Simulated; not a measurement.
# The MXene Ta3N2: bands and core levels, part 2 of 5

Wanted: the XPS lines and the band structure of the MXene Ta3N2.

DFT, PBE, plane-wave PAW, default files, scalar-relativistic (the session's first sound run).

So far, work function, upper face (eV): step 2 (relaxing the atoms) 4.89.

**3. Bands by layer**

The main run: bands along the zone's path, each state's share in the top and middle regions, the DOS and the planar potential.

input.yaml

```yaml
crystal:
  lattice:
    - [3.0558243745, 0.0, 0.0]
    - [-1.5279121873, 2.6464215378, 0.0]
    - [0.0, 0.0, 19.8]
  atoms:
    - { symbol: Ta, position: [0.3333333333, 0.6666666667, 0.6284213286], spin: 0.6 }
    - { symbol: "N", position: [0.0, 0.0, 0.5654276042] }
    - { symbol: Ta, position: [0.6666666667, 0.3333333333, 0.5], spin: 0.6 }
    - { symbol: "N", position: [0.3333333333, 0.6666666667, 0.4345723958] }
    - { symbol: Ta, position: [0.0, 0.0, 0.3715786714], spin: 0.6 }
magnetization:
  spin_polarized: true
kpoints:
  mp_grid: { grid: [18, 18, 1] }
scf:
  occupations: { method: fermi_dirac, width: 0.05 }
  n_extra_bands: 8
hamiltonian:
  xc: pbe
  pseudopotentials: { kind: paw }
output:
  forces: true
  write_potential: true
  volumetric_format: []
  dos:
    projected: true
    de: 0.05
    e_range: [-30, 12]
    method: { smearing: { sigma: 0.15, scheme: gaussian } }
  eigenstates:
    kpoints:
      - [0.33333333, 0.33333333, 0.0]
      - [0.31666667, 0.31666667, 0.0]
      - [0.3, 0.3, 0.0]
      - [0.28333333, 0.28333333, 0.0]
      - [0.26666667, 0.26666667, 0.0]
      - [0.25, 0.25, 0.0]
      # [... 40 more points ...]
      - [0.36666667, 0.26666667, 0.0]
      - [0.35, 0.3, 0.0]
    e_range: [-8.0, 4.0]
    unfold:
      supercell_matrix: [[1, 0, 0], [0, 1, 0], [0, 0, 1]]
      layers:
        axis: 3
        edges: [0.169559, 0.418823, 0.452755, 0.547245, 0.581176, 0.830441]
```

On the command line:

```bash
$ dft run input.yaml --threads 4 --pin off --max-ram 12288MiB --backend cpu --events-out ev --progress --plain --runs-dir out
```

Numbers of over 12 decimals in the logs are rounded to 6 here.

Log:

```text
[...]
Crystal: 5 atoms, lattice volume = 160.123 Å³
Basis set: ecut = 420 eV, 3127 PW (Γ), exchange–correlation on 48×48×270 points (8 copies of the dense FFT grid, shifted against one another)
Bands: 33, of which v1, the nominal top of the filled ones, is band 25 counted from 1 (24 counted from 0)
Symmetry: 12 space group operations
[...]
k-points: 37 of 324
[...]
Starting moments: Σ|m| = 1.8 μB on 3 of 5 sites
[...]
SCF iter   1: F=—  HF=-30569.928777 eV  |F-HF|=—  |Δ(HF+E_count)|=         —  Δρ=4.50e-2 (↑4.50e-2 ↓4.05e-2)  dr2=1.72e1  dr2_m=1.34e-1  M=0.296 μB ∫|m|=0.325 μB  β_m=0.30  ethr=3.10e-3  ⟨swp⟩=8.4  Hψ=12717  notcnv=0
[...]
SCF iter  10: F=-30565.715725 eV  HF=-30565.715725 eV  |F-HF|=3.64e-11  |Δ(HF+E_count)|=   4.02e-9  Δρ=3.38e-7 (↑3.38e-7 ↓1.90e-7)  dr2=3.08e-10  dr2_m=4.71e-11  M=0.000 μB ∫|m|=0.000 μB  ethr=5.30e-12  ⟨swp⟩=16.2  Hψ=20108  notcnv=0
SCF 1 converged in 10 iterations: F = -30565.715725 eV  dr2 = 3.08e-10
[...]
NSCF: frozen V_eff on 48 k-points
SCF converged after 10 iterations
Magnetization: 0.0000 μB (24.5000 up, 24.5000 down)
Absolute magnetization: 0.0000 μB (∫|ρ↑−ρ↓|, with the PAW one-centre terms)
[...]
Per-site moments (μB) at R_I (Å): [(2.3746223807240324e-7, 0.891266), (1.3943998439423817e-6, 0.891266), (4.957331655166651e-7, 0.902887), (1.394399844069775e-6, 0.891266), (2.3746223805244828e-7, 0.891266)]
Free energy (F): -30565.715725 eV
[...]
Internal energy: -30565.696062 eV  (E = F + TS)
E sigma→0 (E₀):  -30565.705894 eV
Entropy (-TS):   -0.019663 eV (-3.933 meV/atom)
Fermi energy:    4.967105 eV
[...]
--- Forces (eV/Å), atoms counted from 1 ---
  atom   1  Ta     0.00000000    -0.00000000    -0.02669640
  atom   2  N     -0.00000000    -0.00000000     0.00905094
  atom   3  Ta    -0.00000000    -0.00000000     0.00000000
  atom   4  N     -0.00000000     0.00000000    -0.00905094
  atom   5  Ta    -0.00000000     0.00000000     0.02669640
  max |Σ_I F_I| component: 1.62e-17 eV/Å
--- Band table (eV; the first three rows and the last of 74) ---
  k-point 0 ↑: bands = [... 21 lower, 3.5659, 3.5659, 3.5804, 3.6203, 4.6010, 5.6171, 5.6171, 5.7256, ... 4 higher]
  k-point 1 ↑: bands = [... 21 lower, 3.2982, 3.4940, 3.6522, 3.7581, 4.7269, 5.2661, 5.4951, 5.9062, ... 4 higher]
  k-point 2 ↑: bands = [... 21 lower, 2.8111, 3.3309, 3.9074, 4.0812, 4.7156, 5.1792, 5.5244, 6.1011, ... 4 higher]
  k-point 36 ↓: bands = [... 21 lower, 3.8674, 3.9657, 3.9657, 5.4528, 5.4528, 5.9119, 7.1128, 7.1128, ... 4 higher]
```

Run time: 10 s. Hardware: 4 threads of Intel Xeon Platinum 8488C (Sapphire Rapids), shared host; peak memory 0.79 GiB.

Numbers from this step:

* free energy: -30565.7157 eV
* energy at zero smearing: -30565.7059 eV
* smearing term TS: 0.01966 eV
* Fermi energy: 4.967 eV
* zero of energy: Fermi level
* share of occupied states in no projected shell: 0.0136 of the occupied states in the window
* DOS at the Fermi level: 2.337 states/eV/cell
* work function, upper face: 4.937 eV
* work function, lower face: 4.937 eV

A(k,E), total, spin up over k along the path and E. Zero: Fermi level.

Ten even steps from '0' (0.0 eV⁻¹) to '9' (8.5 eV⁻¹), each cell a mean:
```
002012326552014335654543212100
111201320233135434112100021121
222331022125951230141111123432
322222003412133323621111000123
000012432241013113000024420000
010000002200110350000320024410
632332220131013312223100000047
332012014447983000352211112212
013100210021012224200011100010
000332221210001210000000000000
000012112322222200000000000000
000000010000000010000000000000
000000000000000001100000001000
000000000000000000120000010000
000000000000000000001110100000
000000000000000000000012000000
000000000013442100000000000000
000000012121001122222222100000
000012233410001322100001221000
344323432122012121122211123233
332342002223642222134422224543
013212220021012101210034431120
```
Columns: k along the path (Å⁻¹) from 0 to 3.24; rows upwards: E (eV) from -7.7 to 1.82.

A(k,E), total, spin dn over k along the path and E. Zero: Fermi level.

Values in eV⁻¹, 12 rows by 16 columns, each cell a mean:
```
0.8 1.4 1.0 2.8 2.8 3.7 1.3 3.2 3.0 4.2 3.4 2.8 1.8 1.6 1.4 0.6
2.9 2.2 2.1 0.7 2.2 2.2 5.0 3.1 2.9 2.3 2.8 1.3 1.2 1.4 2.3 3.1
0.3 0.4 1.2 2.2 2.2 2.2 1.4 1.9 1.8 2.0 0.2 1.2 2.3 2.3 1.2 0.3
3.4 2.2 1.9 1.3 1.6 2.2 1.7 2.2 2.1 1.4 2.3 1.3 0.2 0.2 1.7 3.6
1.5 1.9 0.7 1.3 1.5 2.2 3.2 2.6 1.6 2.4 1.4 1.2 1.3 1.1 0.8 1.3
0.1 0.6 2.3 1.8 2.2 1.8 1.1 1.3 1.7 0.2 0.1 0.0 0.0 0.0 0.5 0.1
0.0 0.0 0.1 0.5 0.2 0.1 0.2 0.1 0.4 1.0 0.1 0.0 0.0 0.2 0.6 0.0
0.0 0.0 0.0 0.0 0.0 0.0 0.1 0.0 0.0 0.3 1.2 0.5 0.1 0.9 0.1 0.0
0.0 0.0 0.0 0.0 0.1 0.2 0.8 0.4 0.1 0.1 0.1 0.7 1.2 0.2 0.0 0.0
0.1 0.1 0.1 0.8 1.4 1.9 1.6 2.0 1.4 1.3 1.2 1.3 1.2 0.6 0.1 0.1
2.5 2.4 2.4 2.8 2.5 1.9 0.9 1.4 2.6 2.1 1.6 1.3 1.4 2.0 1.8 2.3
1.4 2.6 2.3 1.3 1.2 1.8 2.8 2.1 1.1 1.6 2.1 2.5 3.3 3.1 3.2 1.8
```
Columns: k along the path (Å⁻¹) from 0 to 3.24; rows upwards: E (eV) from -7.7 to 1.82.

A(k,E), top over k along the path and E. Zero: Fermi level.

Ten even steps from '0' (0.0 eV⁻¹) to '9' (5.7 eV⁻¹), each cell a mean:
```
001012226552014335653444211000
001201320133134334102100021000
111230012135951230021111122221
222212003413133323521001000012
000012441241013113000036530000
011000012200100340001530136620
843543320121012212235100000159
442122014336763000363211122223
023100210011002235200011100010
000332121100000210000000000000
000012112222222100000000000000
000000000000000010000000000000
000000000000000001100000001000
000000000000000000010000010000
000000000000000000001100100000
000000000000000000000001000000
000000000002221000000000000000
000000001010001001000110000000
000001111200000111100001110000
222211111011011110011111111112
211120000001310001011110012322
001001100010001000100012210000
```
Columns: k along the path (Å⁻¹) from 0 to 3.24; rows upwards: E (eV) from -7.7 to 1.82.

A(k,E), middle over k along the path and E. Zero: Fermi level.

Ten even steps from '_' (0.0 eV⁻¹) to '@' (5.0 eV⁻¹), each cell a mean:
```
__..::__..::--::======..__..--::::--++++++==..__..__::::____
..--__..__..==--__::--::__::==----==..::--..______....::--..
----::----____::..__::==##==....::__::++..........::--======
==::::......____--::__..........__::**....______________::==
__________..::..::::::..__....__..==________________________
________________________..____..==__________________________
::________________..::..____--==________________________..::
....____________::--==##@@%%--________..____________________
__..::..____________::::__..::......________________________
______::--::::::..::..______..::..__________________________
________..::....----::::::::::::..__________________________
____________....________________::..________________________
__________________________________::::______________..______
____________________________________..::__________..________
________________________________________::::..__::__________
____________________________________________..::____________
______________________........______________________________
________________....____________..................__________
________......::::::__________::......______....::::..______
==++++--::::--::........__..............::::......::::::--==
--::::--==::____..::::==##==::::::::..--====::::::::==++==--
__..::::..::::..__..::..__..::..__..::::____--======::..::__
```
Columns: k along the path (Å⁻¹) from 0 to 3.24; rows upwards: E (eV) from -7.7 to 1.82.

Peaks of A(k,E) at the labelled points: for each region the eleven nearest the zero at most, each over 6 % of that point's highest, less those above the energy where the solved bands run out; weight and spread sum the levels within three half widths or 0.3 eV, so near peaks share levels. Peaks of the spectral function, the first 40 of 61 rows:

```tsv
point	weight on	E (eV)	A (1/eV)	weight near the peak	rms spread of levels (eV)
K	total	-6.94	16.42	6	0.057
K	total	-6.84	26.91	6	0.057
K	total	-1.4	13.11	2	0
K	total	-1	28.24	6	0.046
K	total	0.48	25.38	4	0
K	total	0.94	13.02	2	0
K	top	-6.94	3.036	1.181	0.056
K	top	-6.84	5.494	1.181	0.056
K	top	-1.4	5.352	0.815	0
K	top	-1.1	8.272	2.49	0.048
K	top	-1	11.03	2.49	0.048
K	top	0.48	5.559	0.875	0
K	top	0.94	2.303	0.349	0
K	middle	-6.84	10.26	1.837	0.04
K	middle	-1.4	1.256	0.191	0
K	middle	-1	4.08	0.641	0.01
K	middle	0.48	9.363	1.476	0
K	middle	0.94	6.452	1.003	0
Γ	total	-7.08	37.65	6	0.003
Γ	total	-5.34	24.98	4	0
Γ	total	-2.88	12.36	2	0
Γ	total	-1.4	43.4	8	0.022
Γ	total	-0.36	12.82	2	0
Γ	total	0.66	30.89	10	0.068
Γ	total	0.76	34.77	10	0.068
Γ	top	-7.08	6.149	0.974	0.003
Γ	top	-5.34	4.411	0.706	0
Γ	top	-2.88	3.837	0.622	0
Γ	top	-1.38	11.9	2.182	0.022
Γ	top	-0.36	3.805	0.593	0
Γ	top	0.66	8.764	3.338	0.062
Γ	top	0.76	13.65	3.338	0.062
Γ	middle	-7.08	11.77	1.88	0.003
Γ	middle	-5.34	2.554	0.407	0
Γ	middle	-2.88	3.392	0.549	0
Γ	middle	-1.4	15.99	2.658	0.016
Γ	middle	-0.36	2.561	0.396	0
Γ	middle	0.66	10.29	2.097	0.068
Γ	middle	0.82	3.475	2.097	0.068
M	total	-6.44	12.91	2	0
```

The DOS has structure finer than the step of the table below, so its rows give means over 0.5 eV, whole bins alone (the curve runs from -20.3 to 1.52 eV). Peaks (eV: height): total -7.88: 5.80, -7.17: 6.22, -6.47: 5.65, -1.57: 4.95; Ta 5d -7.08: 2.01, -1.57: 3.38, -1.07: 3.76, 0.53: 3.77; N 2p -8.88: 1.23, -7.88: 3.56, -7.08: 3.97, -6.47: 3.71; Ta 6s -16.98: 0.390, -7.88: 0.525, -1.57: 0.795, -0.97: 0.549; Ta 6p* -16.98: 0.169, -7.88: 0.181, -6.47: 0.171, -0.38: 0.225.

* holds the states left over by the projection beside any projected weight of its own. Table of DOS by E, zero at the Fermi level; means over each step; values in states/eV/cell:

```tsv
E (eV)	total	Ta 5d	N 2p	Ta 6s	Ta 6p*	N 2s
-19.5	0	0	0	0	0	0
-19.0	2.9e-4	0	0	1.3e-4	5.9e-6	1.5e-4
-18.5	0.182	0.00192	0.00115	0.0781	0.00427	0.0959
-18.0	0.550	0.0220	0.00470	0.196	0.0173	0.310
-17.5	2.08	0.457	0.00916	0.239	0.0564	1.31
-17.0	3.82	0.741	0.00938	0.275	0.130	2.66
-16.5	1.37	0.221	0.00249	0.0497	0.0496	1.04
-16.0	0.00557	7.7e-4	4.4e-6	1.1e-4	2.0e-4	0.00447
-15.5	0	0	0	0	0	0
-15.0	0	0	0	0	0	0
-14.5	0	0	0	0	0	0
-14.0	0	0	0	0	0	0
-13.5	0	0	0	0	0	0
-13.0	0	0	0	0	0	0
-12.5	0	0	0	0	0	0
-12.0	0	0	0	0	0	0
-11.5	0	0	0	0	0	0
-11.0	0	0	0	0	0	0
-10.5	0	0	0	0	0	0
-10.0	0.0894	0.0303	0.0443	0.0131	0.00119	5.3e-4
-9.5	1.08	0.354	0.544	0.154	0.0153	0.0111
-9.0	1.82	0.550	0.978	0.236	0.0306	0.0291
-8.5	1.02	0.286	0.568	0.126	0.0170	0.0236
-8.0	3.30	0.860	2.02	0.307	0.101	0.0105
-7.5	3.67	1.11	2.25	0.188	0.0895	0.0258
-7.0	5.37	1.73	3.42	0.0651	0.124	0.0258
-6.5	4.67	1.38	3.05	0.0721	0.136	0.0350
-6.0	2.08	0.572	1.43	0.0206	0.0484	0.0121
-5.5	0.874	0.216	0.639	0.00243	0.0147	0.00177
-5.0	0.0732	0.0547	0.0173	4.8e-4	7.1e-4	1.1e-5
-4.5	0.479	0.435	0.0331	0.00608	0.00461	1.8e-4
-4.0	0.693	0.608	0.0610	0.0155	0.00740	8.0e-4
-3.5	0.804	0.696	0.0627	0.0333	0.0102	0.00184
-3.0	1.05	0.839	0.0580	0.121	0.0181	0.0133
-2.5	1.16	0.873	0.0687	0.178	0.0235	0.0187
-2.0	1.61	1.16	0.104	0.285	0.0426	0.0180
-1.5	4.08	2.88	0.393	0.622	0.133	0.0485
-1.0	3.97	3.14	0.200	0.474	0.126	0.0316
-0.5	2.86	2.21	0.130	0.267	0.192	0.0610
0.0	2.52	1.82	0.334	0.221	0.100	0.0436
0.5	4.28	3.29	0.638	0.172	0.104	0.0766
1.0	3.73	3.10	0.384	0.130	0.0706	0.0463
```

This run's widths, added to any smearing of the DOS itself: Gaussian 0.6 eV, Lorentzian 0.05 eV. Table of intensity by binding energy, zero at the Fermi level; values in % of the maximum within 13 eV:

```tsv
binding energy (eV)	21.2 eV	100 eV	150 eV	1486.7 eV	8047.8 eV
-1	0.479	0.229	0.175	0.509	0.504
0	29.6	13.7	10.3	31.9	31.3
1	88.6	36.5	24.6	97.8	97.4
2	42.6	18.7	13.7	47.0	48.5
3	25.4	10.5	7.30	28.1	27.7
4	18.0	7.36	4.88	19.1	17.9
5	5.59	3.98	3.59	4.43	4.08
6	46.0	48.7	49.2	22.8	20.7
7	99.6	99.7	99.7	54.4	50.0
8	51.5	53.8	54.6	27.6	28.7
9	29.6	29.4	30.0	18.5	19.8
10	4.10	3.83	3.84	2.73	2.95
11	0.213	0.224	0.239	0.149	0.148
12	-	0.140	0.160	0.0950	0.0902
13	-	0.121	0.154	0.0826	0.0746
14	-	0.143	0.203	0.0954	0.0808
15	-	0.262	0.405	0.168	0.132
16	-	4.35	7.18	2.53	1.75
17	-	89.4	146	56.6	42.2
18	-	15.1	25.2	8.99	8.88
19	-	0.585	0.973	0.347	0.354
20	-	0.126	0.199	0.0825	0.0696
```

Maxima picked by a test of local sharpness, so broad peaks and shoulders can be missing; peaks within 0.45 eV of a curve's cut are left out. Valence peaks, by row:

```tsv
photon energy (eV)	binding energy (eV)	height (% of the maximum within 13 eV)	main shell	its share (%)
21.2	8.9	30.15	N 2p	51.69
21.2	7.05	100	N 2p	54.04
21.2	1.15	91.15	Ta 5d	95.04
100	17	89.92	N 2s	92.45
100	8.9	30.28	N 2p	79.68
100	7.05	100	N 2p	83.67
100	1.3	38.9	Ta 5d	74.24
150	17	147.3	N 2s	97.07
150	8.9	30.93	N 2p	83.86
150	7.05	100	N 2p	89.95
150	1.4	27.73	Ta 5d	52.05
1487	17.05	57.23	N 2s	59.76
1487	8.95	18.69	Ta 5d	87.08
1487	7.05	54.79	Ta 5d	93.59
1487	1.15	100	Ta 5d	96.09
8048	17.05	42.92	Ta 5d	45.94
8048	8.95	20.05	Ta 5d	75.01
8048	7.1	50.48	Ta 5d	93.52
8048	1.15	100	Ta 5d	88.56
```

From the Fermi level. Table of planar mean, electrostatic potential by z:

```tsv
z (Å)	planar mean, electrostatic potential (eV)
0.0	4.94
0.5	4.94
1.0	4.94
1.5	4.94
2.0	4.94
2.5	4.94
3.0	4.94
3.5	4.93
4.0	4.92
4.5	4.86
5.0	4.68
5.5	4.05
6.0	2.10
6.5	-3.94
7.0	-15.1
7.5	-19.1
8.0	-11.7
8.5	-11.4
9.0	-10.6
9.5	-16.4
10.0	-21.0
10.5	-12.6
11.0	-11.1
11.5	-10.9
12.0	-14.5
12.5	-19.5
13.0	-10.4
13.5	-0.668
14.0	3.13
14.5	4.39
15.0	4.78
15.5	4.89
16.0	4.92
16.5	4.93
17.0	4.94
17.5	4.94
18.0	4.94
18.5	4.94
19.0	4.94
19.5	4.94
```

The intensity has structure finer than the step of the table below, so its rows give means over 1 eV, whole bins alone (the curve runs from -20.3 to 1.43 eV). Peaks (eV: height): Ta L-beta5 -1.6: 100.0; N K -8.9: 30.2, -7.1: 99.5; N K, E along x -8.9: 30.9, -7.9: 81.3, -7.1: 100; N K, E along y -8.9: 30.9, -7.9: 81.3, -7.1: 100; N K, E along z -6.5: 135, -1.6: 19.4.

Shapes are the site's partial DOS without matrix elements, which overweights lines from ligand s bands. The intensity by emission energy less the core level's binding energy, zero at the Fermi level; means over each step; values in % of the unpolarised maximum:

```tsv
emission energy less the core level's binding energy (eV)	Ta L-beta5	N K	N K, E along x	N K, E along y	N K, E along z
-19	11.4	0.0403	0.0370	0.0370	0.0470
-18	14.8	0.179	0.162	0.162	0.213
-17	16.8	0.271	0.294	0.294	0.227
-16	16.4	0.0739	0.0772	0.0772	0.0671
-15	15.3	0.0758	0.0763	0.0763	0.0747
-14	15.3	0.100	0.101	0.101	0.0986
-13	17.0	0.142	0.143	0.143	0.139
-12	20.8	0.222	0.225	0.225	0.215
-11	27.1	0.429	0.440	0.440	0.405
-10	36.7	5.03	5.49	5.49	4.10
-9	48.7	24.5	24.9	24.9	23.6
-8	60.8	47.2	51.2	51.2	39.3
-7	68.7	88.2	81.3	81.3	102
-6	70.9	49.3	50.5	50.5	46.9
-5	72.4	5.35	7.21	7.21	1.62
-4	78.5	2.12	2.47	2.47	1.43
-3	88.7	2.22	2.45	2.45	1.75
-2	98.0	5.19	3.54	3.54	8.50
-1	96.8	6.44	5.27	5.27	8.78
0	80.7	3.21	3.03	3.03	3.25
```

Recipe: projected DOS times atomic cross section and asymmetry factor (unpolarised light, 54.7° from the beam), occupied states only, Fermi edge at 20 K, a Lorentzian width of 0.05 eV growing by 0 eV per eV of binding energy, and a resolution of 0.6 eV. Each atom is damped by exp[−depth/(λ cos θ)], θ = 0° from the normal, λ from the universal curve. The files freeze Ta 4f, so the spectra stop above those lines. Curves are cut 10 eV under the photon energy, above any shell that the free atom's threshold puts out of reach, or at the lower edge of the window: 11.2 eV at 21.2 eV, 20.3 eV at 100 eV, 20.3 eV at 150 eV, 20.3 eV at 1486.7 eV and 20.3 eV at 8047.8 eV. A star in tables and legends marks shells that hold the states left over by the projection (1.4 % of the filled ones), a stand-in for orbitals that the files don't project on. Matrix elements of the solid and inelastic losses aren't modelled, nor non-dipole terms, which matter above 3 keV.

Share of each shell in the spectrum's area (%), by photon energy:

```tsv
shell	21.2 eV	100 eV	150 eV	1486.7 eV	8047.8 eV
Ta 6s	0.1	0.7	1.3	2.9	10.8
Ta 5d	68.5	25.1	11.9	85.0	82.3
N 2s	0.0	24.5	38.2	10.3	5.5
N 2p	31.3	49.6	48.4	1.4	0.1
```

Regions along c: top from 11.5 to 16.4 Å, middle from 9.0 to 10.8 Å.

States with weight above 0.08 nearest the zero at K of the zone, within the window kept, -8.0 to 1.8 eV (levels that the program groups as degenerate share a row):

```tsv
E (eV)	weight, total	weight, top	weight, middle	spin
-1.41	1.00	0.41	0.10	down
-1.41	1.00	0.41	0.10	up
-1.10	1.00	0.48	0.00	down
-1.10	1.00	0.48	0.00	up
-1.00	2.00	0.76	0.32	down
-1.00	2.00	0.76	0.32	up
0.49	2.00	0.44	0.74	down
0.49	2.00	0.44	0.74	up
0.94	1.00	0.17	0.50	down
0.94	1.00	0.17	0.50	up
```

States with weight above 0.08 nearest the zero at Γ of the zone, within the window kept, -8.0 to 1.8 eV (levels that the program groups as degenerate share a row):

```tsv
E (eV)	weight, total	weight, top	weight, middle	spin
-1.35	1.00	0.34	0.13	down
-1.35	1.00	0.34	0.13	up
-0.37	1.00	0.30	0.20	down
-0.37	1.00	0.30	0.20	up
0.65	2.00	0.50	0.81	down
0.65	2.00	0.50	0.81	up
0.76	2.00	0.87	0.05	down
0.76	2.00	0.87	0.05	up
0.82	1.00	0.30	0.19	down
0.82	1.00	0.30	0.19	up
```

States with weight above 0.08 nearest the zero at M of the zone, within the window kept, -8.0 to 1.8 eV (levels that the program groups as degenerate share a row):

```tsv
E (eV)	weight, total	weight, top	weight, middle	spin
-1.63	1.00	0.35	0.11	down
-1.63	1.00	0.35	0.11	up
-0.22	1.00	0.49	0.01	down
-0.22	1.00	0.49	0.01	up
-0.17	1.00	0.49	0.01	down
-0.17	1.00	0.49	0.01	up
0.59	1.00	0.28	0.27	down
0.59	1.00	0.28	0.27	up
1.73	1.00	0.40	0.04	down
1.73	1.00	0.40	0.04	up
```

The largest force component on a free atom is 0.027 eV/Å, so the atoms are at rest for these settings too. The work function differs by 0.05 eV from that of the relaxation's coarser mesh, a measure of the mesh error. The starting moments died away, so the state found is non-magnetic. At the Fermi level the DOS is 2.34 states/eV a cell, and on the broadened curves Ta 5d holds 72 % of the total there.

(Continued in part 3 of 5.)

[Logs are printed without paths, hosts, clocks, repeated set-up lines and the standing remarks that a program may print on its own settings, such as how far it seeks lower states.]

[Hosts, paths, dates, database ids (printed as entryN), source tags and the programs' standing remarks are cut or masked in the printed files.]

[Maps of the electrostatic potential energy from the program leave out the sawtooth potential of an applied field or a dipole correction, so their vacuum need not be flat; work functions include it.]
